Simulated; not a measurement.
AlP in the wurtzite structure (r2SCAN geometry), in the program:

```cif
data_structure
_symmetry_space_group_name_H-M 'P6_3mc'
_symmetry_Int_Tables_number 186
_cell_length_a 3.8666
_cell_length_b 3.8666
_cell_length_c 6.3521
_cell_angle_alpha 90.000
_cell_angle_beta 90.000
_cell_angle_gamma 120.000
_cell_volume 82.24
loop_
_atom_site_label
_atom_site_type_symbol
_atom_site_symmetry_multiplicity
_atom_site_Wyckoff_symbol
_atom_site_fract_x
_atom_site_fract_y
_atom_site_fract_z
_atom_site_occupancy
Al1 Al 2 b 0.33333 0.66667 0.00016 1
P1 P 2 b 0.33333 0.66667 0.37484 1
```

G0W0@PBE with 309 empty bands, a screening cutoff of 140 eV and a 6×6×2 mesh (PAW, contour deformation) gives 2.753 eV over the mesh points, from a PBE gap of 1.950 eV; it sums over 317 bands with 313 plane waves in the screening and a wave cutoff of 420 eV. G0W0 here is at a finite number of bands, screening cutoff and k mesh, not at the basis limit. The cell comes from a prototype generator: it can be a known phase or a hypothetical one. Spin polarisation is off.

(1) Estimate the gap with starting point HSE06.

(2) Estimate the gap with empty bands 568, screening cutoff 210 eV.

(3) Another run gave a Kohn-Sham gap of 1.950 eV and a G0W0 gap of 2.618 eV, summing over 141 bands with 135 plane waves in the screening and a wave cutoff of 420 eV. What was changed?

## Answers

(1) 3.087 eV (+0.334 eV), from a Kohn-Sham gap of 2.669 eV.

(2) 2.804 eV (+0.051 eV), from a Kohn-Sham gap of 1.950 eV.

(3) Empty bands 133, screening cutoff 80 eV. The counts of bands and plane waves show that both rose or fell; the cutoff follows only within a few eV.

Run times: 4 timed runs behind this (inputs of 4 atoms) took 21 s to 10 min of wall time each, on 2 threads of Intel Xeon Platinum 8488C (Sapphire Rapids). Launch command: `dft run input.yaml --threads 2 --pin off --max-ram 3686MiB --backend cpu --events-out ev --progress --plain --runs-dir out`. The hosts were shared, and the program was a development build.
